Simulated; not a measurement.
# Sb2Pd: a short molecular-dynamics run

Aim: set Sb2Pd (an element-swapped structure, 12 atoms, not relaxed) in motion for 20 steps of 0.5 fs at constant energy, with velocities drawn for 300 K, and see how temperature, energy and positions respond.

Program: an electronic-structure code. Level of theory: DFT PBE, plane waves, PAW, scalar-relativistic, no spin polarisation. These are calculated values, not measurements.

**1. The system as given**

The cell holds 12 atoms (Pd4Sb8): a = 6.410 Å, b = 6.410 Å, c = 6.410 Å, α = 90.00°, β = 90.00°, γ = 90.00°.

Coordinates:

```xyz
12
Lattice="6.4105 0.0000 0.0000 0.0000 6.4105 0.0000 0.0000 0.0000 6.4105" Properties=species:S:1:pos:R:3 pbc="T T T"
Pd    0.0000    0.0000    0.0000
Pd    3.2052    0.0000    3.2052
Pd    3.2052    3.2052    0.0000
Pd    0.0000    3.2052    3.2052
Sb    2.4552    2.4552    2.4552
Sb    0.7500    3.9553    5.6605
Sb    5.6605    0.7500    3.9553
Sb    3.9553    5.6605    0.7500
Sb    3.9553    3.9553    3.9553
Sb    5.6605    2.4552    0.7500
Sb    0.7500    5.6605    2.4552
Sb    2.4552    0.7500    5.6605
```

**2. Dynamics**

File input.yaml:

```yaml
crystal:
  lattice:
    - [6.410485, 0.0, 0.0]
    - [0.0, 6.410485, 0.0]
    - [0.0, 0.0, 6.410485]
  atoms:
    - { symbol: Pd, position: [0.0, 0.0, 0.0] }
    - { symbol: Pd, position: [0.5, 0.0, 0.5] }
    - { symbol: Pd, position: [0.5, 0.5, 0.0] }
    - { symbol: Pd, position: [0.0, 0.5, 0.5] }
    - { symbol: Sb, position: [0.383, 0.383, 0.383] }
    - { symbol: Sb, position: [0.117, 0.617, 0.883] }
    - { symbol: Sb, position: [0.883, 0.117, 0.617] }
    - { symbol: Sb, position: [0.617, 0.883, 0.117] }
    - { symbol: Sb, position: [0.617, 0.617, 0.617] }
    - { symbol: Sb, position: [0.883, 0.383, 0.117] }
    - { symbol: Sb, position: [0.117, 0.883, 0.383] }
    - { symbol: Sb, position: [0.383, 0.117, 0.883] }
kpoints:
  mp_grid: { grid: [3, 3, 3] }
magnetization:
  spin_polarized: false
scf:
  occupations: { method: fermi_dirac, width: 0.1 }
hamiltonian:
  pseudopotentials: { kind: paw }
  xc: pbe
basis:
  ecutwfc: 420
md:
  timestep: 0.5
  n_steps: 20
  ensemble: nve
  temperature: 300.0
  initial_velocities: maxwell_boltzmann
  seed: 20917
```

On the command line:

```
$ dft run input.yaml --threads 2 --pin off --max-ram 2560MiB --backend cpu --events-out ev --progress --plain --runs-dir out
```

Before running it: what results should come out? Wanted: temperature, first and last step; temperature, second half; potential energy, second half; largest change of the total energy; mean square displacement, second half.

The runs gave:

```
                             quantity                          value
                               length             20 steps of 0.5 fs
     temperature, first and last step                  300 and 345 K
             temperature, second half  mean 323 K, from 306 to 345 K
        potential energy, second half     -3 meV/atom from the start
   largest change of the total energy                  0.00 meV/atom
mean square displacement, second half          Pd 0.000, Sb 0.000 Å²
```

The temperature starts at 300 K and averages 323 K in the second half, where it still rises, from 306 to 345 K; the start was no minimum (force components up to 1.2 eV/Å), and the potential energy that it sheds (3 meV/atom) turns into motion. The total energy strays from its start by at most 0.00 meV/atom, under 0.1 % of the mean kinetic energy, which is good for a step of 0.5 fs. No atom gets farther than 0.04 Å from its start, with the drift of the whole removed, against a typical distance of 2.6 Å between sites at the start. Averages from a run of 10 fs with 12 atoms are rough.

The run behind this (12 atoms in its input) took 5 min on 2 threads of Arm Neoverse V1. The host was shared, and the program was a development build.
